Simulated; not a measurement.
A crystal relaxed with r2SCAN in a PAW code has space group P-43m (No. 215) and a = 5.650 Å.

```json
{"atom": "P", "site": "3d", "x": "0.5000", "y": "0.0000", "z": "0.0000"}
{"atom": "Al", "site": "4e", "x": "0.2370", "y": "0.7630", "z": "0.7630"}
{"atom": "Xx", "site": "1b", "x": "0.5000", "y": "0.5000", "z": "0.5000"}
```

With r2SCAN the gap is 0.90 eV and direct, at Γ. HSE06 gives a direct gap of 1.20 eV at Γ. Meshes: r2SCAN 4×4×4, HSE06 4×4×4. r2SCAN's ε∞ is 8.1 in all directions.

Question: Which element is Xx?
A. Nb
B. Sb
C. N
D. As

Answer: B. Xx is Sb: Al₄SbP₃, ordered on the zincblende lattice (P-43m) with 8 atoms a cell. Around P lie 4 Al at 2.41 Å; around Al lie 3 P at 2.41 Å and 1 Sb at 2.57 Å; around Sb lie 4 Al at 2.57 Å.

Values at 0 K without nuclear motion; spin polarisation is off, and the phase may be a hypothetical one.

No spin-orbit coupling is included; it can move band edges with weight on the heavy atoms by tenths of an eV.

The meshes of the hybrids are coarse, so their gaps aren't converged to the digits shown.

Time and hardware: 7 timed runs behind this (inputs of 8 atoms) took 10 s to 3.2 min of wall time each (median 32 s), on 4 threads of Intel Xeon at 2.5 GHz (Skylake/Cascade Lake). The hosts were shared, and the program was a development build.
